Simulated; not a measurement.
The calculation used DFT PBE, scalar-relativistic, plane waves, PAW. All cells share a 420 eV cutoff and Γ-centred k meshes spaced about 0.3 Å⁻¹ or finer (0.25 for metals, 2π included). No spin polarisation.

All energies are static (0 K, no zero-point motion).

Two forms of SiSn7 were relaxed alike.

A.

```cif
data_structure
_symmetry_space_group_name_H-M 'P6/mmm'
_symmetry_Int_Tables_number 191
_cell_length_a 6.4198
_cell_length_b 6.4198
_cell_length_c 6.0367
_cell_angle_alpha 90.000
_cell_angle_beta 90.000
_cell_angle_gamma 120.000
_cell_volume 215.46
loop_
_atom_site_label
_atom_site_type_symbol
_atom_site_symmetry_multiplicity
_atom_site_Wyckoff_symbol
_atom_site_fract_x
_atom_site_fract_y
_atom_site_fract_z
_atom_site_occupancy
Si1 Si 1 a 0.00000 0.00000 0.00000 1
Sn1 Sn 3 g 0.50000 0.00000 0.50000 1
Sn2 Sn 1 b 0.00000 0.00000 0.50000 1
Sn3 Sn 3 f 0.50000 0.00000 0.00000 1
```

B.

```cif
data_structure
_symmetry_space_group_name_H-M 'P-6m2'
_symmetry_Int_Tables_number 187
_cell_length_a 6.7205
_cell_length_b 6.7205
_cell_length_c 5.3900
_cell_angle_alpha 90.000
_cell_angle_beta 90.000
_cell_angle_gamma 120.000
_cell_volume 210.82
loop_
_atom_site_label
_atom_site_type_symbol
_atom_site_symmetry_multiplicity
_atom_site_Wyckoff_symbol
_atom_site_fract_x
_atom_site_fract_y
_atom_site_fract_z
_atom_site_occupancy
Si1 Si 1 a 0.00000 0.00000 0.00000 1
Sn1 Sn 3 j 0.00413 0.50206 0.00000 1
Sn2 Sn 3 k 0.15813 0.31627 0.50000 1
Sn3 Sn 1 f 0.66667 0.33333 0.50000 1
```

Task: Which form is favoured at zero pressure, and by what margin per atom?

Result: A is lower, by 31 meV/atom. A has space group P6/mmm (No. 191), 26.9 Å³/atom and no gap on its mesh; B has Si and Sn ordered on hcp sites, space group P-6m2 (No. 187), 26.4 Å³/atom and no gap. Counting Sn atoms around Si (those within 1.25 times the shortest such distance or 1.15 times the sum of covalent radii, 1.27 where that leaves under three; the shortest distance is added where it exceeds 1.18 times the sum of covalent radii), A has Si 8 from 3.0 Å and B has Si 12 from 3.3 Å. Even the lower one lies +0.16 eV/atom against the reference forms of the elements (uncorrected), so neither is stable at this level. In A, Si has 2 Sn at 3.02 Å and 6 Sn at 3.21 Å; Sn on a site of symmetry mmm is surrounded by 2 Sn at 3.02 Å and 6 Sn at 3.21 Å; Sn on a site of symmetry 6/mmm has 2 Si at 3.02 Å and 6 Sn at 3.21 Å; 1 more site not described. In B, around Si lie 12 Sn at 3.26–3.36 Å; around Sn on a site of symmetry mm2 lie 10 Sn at 3.32–3.40 Å and 2 Si at 3.36 Å; Sn on a second site of symmetry mm2 has 10 Sn at 3.19–3.53 Å and 2 Si at 3.26 Å; 1 more site not described. Both come from trial cells of a structure search, whose lowest cell (P-43m, 34.4 Å³/atom) lies 96 meV/atom below the lower of the two.

Cells relaxed within their symmetry can be saddle points. Some types were kept out of the candidates beforehand, so the set may lack a known form.

Time and hardware: 3 of the runs behind this (PBE cell relaxation; inputs of 8 atoms) took 2 to 2.7 min of wall time each, on one thread of Intel Xeon Platinum 8259CL (Skylake/Cascade Lake). Launch command: `dft run input.yaml --threads 1 --pin off --max-ram 2560MiB --backend cpu --events-out ev --progress --plain --runs-dir out`. The hosts were shared with other jobs. The program was a development build.
